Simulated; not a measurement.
What DFT gives for TiO

```
CELL_PARAMETERS angstrom
0.00000 2.23744 2.23744
2.23744 0.00000 2.23744
2.23744 2.23744 0.00000
ATOMIC_POSITIONS crystal
Ti 0.00000 0.00000 0.00000
O 0.50000 0.50000 0.50000
```

Method: PBEsol, with U_eff = 4.81 eV on Ti d (all-electron-ortho-atomic projectors), collinear spin; PAW, plane waves to 420 eV, 9×9×9 Γ-centred mesh, fermi-dirac occupations (width 0.0193 eV), atoms fixed.

Magnetic state (reached from a saved solution, and it need not be the lowest): Ti1 up.

Question: Is the cell too large or too small?

Answer: The pressure is 4.6 GPa (compression positive), so with the atoms held at these fractions the cell would first expand.

Question: Give the Bader charges.

Answer: Bader charges in e: Ti +1.52, O -1.52. In the mean Ti gives up most and O takes most.

Question: Describe some of the short contacts.

Answer: Ti–O at 2.24 Å: least valence density 0.32 e/Å³ and ELF 0.06 there. Both are smooth PAW fields, read partly inside the augmentation spheres.

Question: How large are the moments?

Answer: Ti1 +1.77 μB of spin moment in Bader basins; net size 2.00 μB a cell.

Question: What is the band gap?

Answer: The gap is 0.78 eV, indirect or between spins (the least direct gap found is 3.23 eV).

Origin: a known structure type with other elements, at an estimated volume, so it need not be a known compound.

Run time: the run behind this (2 atoms in its input) took 41 s of wall time on one thread (processor not recorded). The program was a development build.
